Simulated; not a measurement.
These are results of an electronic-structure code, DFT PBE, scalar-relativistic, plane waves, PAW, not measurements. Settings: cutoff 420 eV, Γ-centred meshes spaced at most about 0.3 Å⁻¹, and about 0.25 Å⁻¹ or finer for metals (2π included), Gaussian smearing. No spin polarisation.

Each guess is relaxed in cell and atoms at zero pressure, on a coarse mesh first where it starts far from rest and then on a converged one. The steps can't lower the symmetry of the start, but it can rise. Energies are static (0 K, no zero-point motion).

Two unrelaxed guesses for Ga3S2:

A.

```
Ga S
1.0
     4.82318    0.00000    0.00000
     0.00000    4.82318    0.00000
     0.00000    0.00000    4.82318
Ga S
3 2
Direct
  0.00000 0.50000 0.50000
  0.50000 0.00000 0.50000
  0.50000 0.50000 0.00000
  0.50000 0.50000 0.50000
  0.00000 0.00000 0.00000
```

B.

```
Ga S
1.0
     4.43759    0.00000    0.00000
    -2.21880    3.84307    0.00000
     0.00000    0.00000    5.50414
Ga S
3 2
Direct
  0.66667 0.33333 0.24227
  0.66667 0.33333 0.75773
  0.00000 0.00000 0.50000
  0.00000 0.00000 0.00000
  0.33333 0.66667 0.50000
```

Question: Which guess leads to the lower structure, and by how much?

Answer: B ends lower, by 0.37 eV/atom. A: Pm-3m at 22.4 Å³/atom → Pm-3m at 25.5 Å³/atom; B: P-6m2 at 18.8 Å³/atom → P-6m2 at 22.0 Å³/atom. Counting S atoms around Ga (those within 1.25 times the shortest such distance or 1.15 times the sum of covalent radii, 1.27 where that leaves under three; a plus sign parts nearer from farther groups; the shortest distance is added where it exceeds 1.18 times the sum of covalent radii; a slash parts the counts of unlike sites), the end of A has Ga 2 and the end of B has Ga 3/3+3 from 2.9 Å. End of A. Conventional cell: a = 5.034 Å. Ga has 2 S at 2.52 Å, 4 S at 3.56 Å and 8 Ga at 3.56 Å; around S on its first site lie 6 Ga at 2.52 Å; S on its second site is surrounded by 12 Ga at 3.56 Å (long against covalent radii, as for large ions). End of B. Conventional cell: a = 4.336 Å, c = 6.750 Å. Ga on a site of symmetry 3m is surrounded by 1 Ga at 2.80 Å, 3 S at 2.87 Å, 3 S at 3.19 Å and 3 Ga at 3.19 Å; Ga on a site of symmetry -6m2 is surrounded by 3 S at 2.50 Å, 6 Ga at 3.19 Å and 2 S at 3.37 Å; S on its first site is surrounded by 6 Ga at 2.87 Å and 2 Ga at 3.37 Å; 1 more site not described.

Ends held by symmetry can be saddle points. In P-6m2, Pm-3m an odd number of electrons in the primitive cell allows no gap without spin; a larger cell or a magnetic state could open one. S stands nearly free of neighbours here, and without spin polarisation the energy of such atoms comes out too high.
